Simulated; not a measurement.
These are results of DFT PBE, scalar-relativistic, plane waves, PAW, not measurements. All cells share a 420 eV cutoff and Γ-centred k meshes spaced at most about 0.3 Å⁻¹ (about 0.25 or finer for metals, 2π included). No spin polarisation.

These are static total energies at zero pressure.

Two forms of Hf3O were relaxed alike.

A.

```
Hf O
1.0
     5.59342    0.00000    0.00000
    -2.79671    4.84405    0.00000
     0.00000    0.00000   10.26981
Hf O
12 4
Direct
  0.66551 0.66874 0.12423
  0.66874 0.00322 0.87577
  0.99678 0.66551 0.87577
  0.33126 0.99678 0.12423
  0.33448 0.00322 0.62423
  0.00322 0.66874 0.37577
  0.33126 0.33448 0.37577
  0.66551 0.99678 0.37577
  0.66874 0.66551 0.62423
  0.99678 0.33126 0.62423
  0.00322 0.33448 0.12423
  0.33448 0.33126 0.87577
  0.00000 0.00000 0.00000
  0.33333 0.66667 0.25000
  0.00000 0.00000 0.50000
  0.66667 0.33333 0.75000
```

B.

```
Hf O
1.0
     5.59412    0.00000    0.00000
    -2.79706    4.84465    0.00000
     0.00000    0.00000    5.13722
Hf O
6 2
Direct
  0.66434 0.66434 0.00000
  0.00000 0.66434 0.50000
  0.66434 0.00000 0.50000
  0.00000 0.33566 0.00000
  0.33566 0.33566 0.50000
  0.33566 0.00000 0.00000
  0.33333 0.66667 0.25000
  0.66667 0.33333 0.75000
```

Question: Which is lower in energy, and by how much?

Answer: They are level within the accuracy (4 meV/atom apart, with A the lower in these runs). A has space group P-31c (No. 163), 17.4 Å³/atom and no gap on its mesh; B has space group P6_322 (No. 182), 17.4 Å³/atom and no gap. In A, Hf has 2 O at 2.26 Å and 12 Hf at 3.16–3.26 Å; around O on a site of symmetry -3 lie 6 Hf at 2.26 Å; O on a site of symmetry 32 has 6 Hf at 2.26 Å. In B, around Hf lie 2 O at 2.26 Å and 12 Hf at 3.16–3.25 Å; O has 6 Hf at 2.26 Å. Both come from invented guesses.

The k mesh leaves some 4 meV/atom of noise in the energy of each metallic cell. Spin–orbit coupling, which can matter for Hf, is left out. Cells relaxed within their symmetry can be saddle points.
